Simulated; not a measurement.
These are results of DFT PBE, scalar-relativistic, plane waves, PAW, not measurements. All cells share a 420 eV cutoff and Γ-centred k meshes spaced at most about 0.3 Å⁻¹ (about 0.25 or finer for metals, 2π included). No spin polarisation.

Temperature and zero-point effects are left out.

Two forms of Li2B3 were relaxed alike.

1.

```yaml
crystal:
  lattice:
    - [1.90045, -8.44663, 0.00000]
    - [1.90045, 8.44663, 0.00000]
    - [0.00000, 0.00000, 3.08069]
  atoms:
    - { symbol: Li, position: [0.29746, 0.70254, 0.25000] }
    - { symbol: Li, position: [0.70254, 0.29746, 0.75000] }
    - { symbol: Li, position: [0.56638, 0.43362, 0.25000] }
    - { symbol: Li, position: [0.43362, 0.56638, 0.75000] }
    - { symbol: B, position: [0.97864, 0.02136, 0.25000] }
    - { symbol: B, position: [0.02136, 0.97864, 0.75000] }
    - { symbol: B, position: [0.15077, 0.84923, 0.25000] }
    - { symbol: B, position: [0.84923, 0.15077, 0.75000] }
    - { symbol: B, position: [0.86879, 0.13121, 0.25000] }
    - { symbol: B, position: [0.13121, 0.86879, 0.75000] }
```

2.

```yaml
crystal:
  lattice:
    - [5.71959, -1.45876, 0.00000]
    - [5.71959, 1.45876, 0.00000]
    - [-0.61706, 0.00000, 6.45465]
  atoms:
    - { symbol: Li, position: [0.32211, 0.32211, 0.83712] }
    - { symbol: Li, position: [0.67789, 0.67789, 0.16288] }
    - { symbol: Li, position: [0.95256, 0.95256, 0.26095] }
    - { symbol: Li, position: [0.04743, 0.04743, 0.73905] }
    - { symbol: B, position: [0.43055, 0.43055, 0.53608] }
    - { symbol: B, position: [0.56945, 0.56945, 0.46392] }
    - { symbol: B, position: [0.85506, 0.85506, 0.57569] }
    - { symbol: B, position: [0.14494, 0.14494, 0.42431] }
    - { symbol: B, position: [0.29213, 0.29213, 0.42504] }
    - { symbol: B, position: [0.70787, 0.70787, 0.57496] }
```

**Question.** Which is lower in energy, and by how much?

**Answer.** Cell 2 is lower, by 73 meV/atom. Cell 1 has space group Cmcm (No. 63), 9.9 Å³/atom and no gap on its mesh; cell 2 has space group C2/m (No. 12), 10.8 Å³/atom and no gap. Counting B atoms around Li (those within 1.25 times the shortest such distance or 1.15 times the sum of covalent radii; a plus sign parts nearer from farther groups; a slash parts the counts of unlike sites), cell 1 has Li 2+5/12 and cell 2 has Li 6/6+2. Cell 1 holds B–B chains (shortest 1.58 Å); cell 2 holds B–B nets (shortest 1.68 Å). The lower one is the more open, so pressure narrows the difference. In cell 1, Li on its first site is surrounded by 2 B at 2.25 Å, 5 B at 2.48–2.60 Å and 6 Li at 2.77–2.93 Å; Li on its second site has 4 B at 2.38–2.41 Å, 8 B at 2.56–2.68 Å and 4 Li at 2.72–2.77 Å; B on its first site is surrounded by 2 B at 1.70 Å, 1 B at 1.86 Å, 2 Li at 2.41 Å and 4 Li at 2.56 Å; 2 more sites not described. In cell 2, Li on its first site has 5 B at 2.29–2.51 Å and 1 B at 2.66 Å; around Li on its second site lie 6 B at 2.30–2.42 Å and 2 B at 2.65 Å; B on its first site is surrounded by 4 B at 1.68–1.73 Å and 5 Li at 2.30–2.41 Å; 2 more sites not described. Both come from invented guesses.

Cells relaxed within their symmetry can be saddle points.
